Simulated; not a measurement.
## A series in volume per atom on Re

All results are calculated (development build). Equation of state of a cubic crystal from periodic Kohn-Sham density functional theory without spin; pressure corrected for the finite basis.

Cell of the first row (space group Fm-3m, No. 225):
```
CELL_PARAMETERS angstrom
0.00000 1.91820 1.91820
1.91820 0.00000 1.91820
1.91820 1.91820 0.00000
ATOMIC_POSITIONS crystal
Re 0.00000 0.00000 0.00000
```

Settings of every row: formula Re; structure type fcc; functional PBE; spin treatment none; k mesh 48x48x48; occupation method fermi-dirac; occupation width 0.061225619 eV; wave cutoff 420 eV; datasets soft-1 PAW; density cutoff ratio 4.

Limits: a cubic model structure, not a phase known at ambient conditions; no spin-orbit coupling, which can matter with elements this heavy.

| row | volume per atom (Å³) | pressure (GPa) | energy above lowest point (meV/atom) |
| --- | --- | --- | --- |
| 1 | 14.117 | 25.274 | 66.12 |
| 2 | 14.417 | 15.782 | 27.8 |
| 3 | 14.718 | ? | ? |
| 4 | 15.018 | -0.371 | 0 |
| 5 | 15.319 | -7.215 | 7.23 |
| 6 | 15.619 | -13.346 | 26.61 |
| 7 | 15.919 | -18.832 | 56.86 |

Question: what pressure and energy above lowest point should row 3 give?

Worked fit of pressure. Take u = (V_r/V)^(2/3) − 1 with V_r = 15.169 Å³ an atom, which is twice the finite (Eulerian) strain; such expansions in the strain, on which the Birch-Murnaghan equation of state is built, carry the rest volume and the bulk modulus. The shown rows have u = 0.04908, 0.03448, 0.00669, -0.00654, -0.0193, -0.03166. Least squares give pressure = −3.8988 + 517.547 × u + 1493.87 × u² + 1462.7 × u³ GPa; a parabola predicts inner rows, each left out in turn, worse (root mean square 0.031 against 0.0064 GPa). The rows lie off it by 0.000, 0.000, -0.002, 0.005, -0.004, 0.001 (root mean square 0.0028 GPa). The pressure vanishes at u = 0.0074, or V = 15 Å³ an atom, and there the bulk modulus at fixed shape and fractions is B = −V dP/dV = (2/3)(1 + u) dP/du = 363 GPa. The withheld row has u = 0.02033, so the fit gives −3.8988 + 517.547 × (0.02033) + 1493.87 × (0.02033)² + 1462.7 × (0.02033)³ = 7.253 GPa.

The calculation gave 7.266 GPa. The fit lies 0.013 GPa (0.029 % of the column's range) below it; its largest miss of a shown row is 0.005 GPa.

Worked fit of energy above lowest point. Take u = (V_r/V)^(2/3) − 1 with V_r = 15.169 Å³ an atom, which is twice the finite (Eulerian) strain; such expansions in the strain, on which the Birch-Murnaghan equation of state is built, carry the rest volume and the bulk modulus. The shown rows have u = 0.04908, 0.03448, 0.00669, -0.00654, -0.0193, -0.03166. Least squares give energy above lowest point = 2.013 − 554.56 × u + 37477.8 × u² + 8813 × u³ meV/atom; a parabola predicts inner rows, each left out in turn, worse (root mean square 0.18 against 0.028 meV/atom). The rows lie off it by 0.00, -0.01, 0.02, -0.01, 0.00, 0.00. Its lowest point lies at u = 0.0074, or V = 15 Å³ an atom, and the curvature there gives the bulk modulus at fixed shape and fractions, B = (4/9)(1 + u)² E″(u)/V = 363 GPa. The withheld row has u = 0.02033, so the fit gives 2.013 − 554.56 × (0.02033) + 37477.8 × (0.02033)² + 8813 × (0.02033)³ = 6.30 meV/atom.

The calculation gave 6.34 meV/atom. The fit lies 0.04 meV/atom (0.06 % of the column's range) below it; its largest miss of a shown row is 0.02 meV/atom.
